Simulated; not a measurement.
Relaxed sheet of Zr$_{2}$CCl$_{2}$ (a trial structure of the M2XT2 hcp type), cell area A = 9.704 Å²:

```
CELL_PARAMETERS angstrom
3.34742 0.00000 0.00000
-1.67371 2.89895 0.00000
0.00000 0.00000 36.36168
ATOMIC_POSITIONS crystal
Zr 0.33333 0.66667 0.50208
Zr 0.66667 0.33333 0.43297
C 0.00000 0.00000 0.46753
Cl 0.00000 0.00000 0.55229
Cl 0.00000 0.00000 0.38276
```

Level of theory: DFT PBE+D3(BJ), scalar-relativistic, plane waves, PAW. Plane waves to 420 eV, a k mesh through Γ of 12×12×1 on the computed 5-atom cell and Gaussian smearing (0.10 eV); no spin polarisation. The sheet is isolated along c (Coulomb cut-off).

Under biaxial strain, atoms relaxed, stress positive in compression; ΔE is the free energy at this smearing, of which the stress is the derivative:

| strain (%) | σxx (N/m) | σyy (N/m) | ΔE (meV/cell) | thickness (Å) |
| --- | --- | --- | --- | --- |
| -2 | 4.962 | 4.962 | 56.57 | 6.238 |
| +2 | -4.456 | -4.456 | 55.75 | 6.099 |

(1) Which in-plane elastic constants follow from the stresses?

(2) Do the energies agree?

(3) The unstrained thickness between the outer atoms is 6.164 Å. How does it respond?

Results:

(1) With εxx = εyy = ε the tension along x is (C11 + C12)ε. The central difference gives C11 + C12 = (4.962 − (-4.456))/0.04 = 235.4 N/m and C22 + C12 = 235.4 N/m. The layer modulus for a change of area, (C11 + C22 + 2C12)/4, is 117.7 N/m.

(2) The second difference [ΔE(−ε) + ΔE(+ε)]/(A·ε²) = (56.57 + 55.75) meV/(9.704 Å² × 0.0004) × 16.02 N/m per eV/Å² = 463.6 N/m should equal C11 + C22 + 2C12 = 470.9 N/m; they differ by 1.6 %, so the two routes agree. The stress in compression and in tension differ in size because of the third-order constants.

(3) d ln t/dε = (6.099 − 6.238)/(6.164 × 0.04) = -0.56: the sheet thins as it is stretched, as its bonds turn towards the plane.

Wall time of the runs with 5 atoms in the input, where recorded: PBE+D3(BJ) cell relaxation, 31 s; PBE+D3(BJ) relaxation (5 runs), 47 to 71 s each. They ran on one thread (processor not recorded). The times give a sense of scale, and aren't a controlled comparison. The program was a development build.
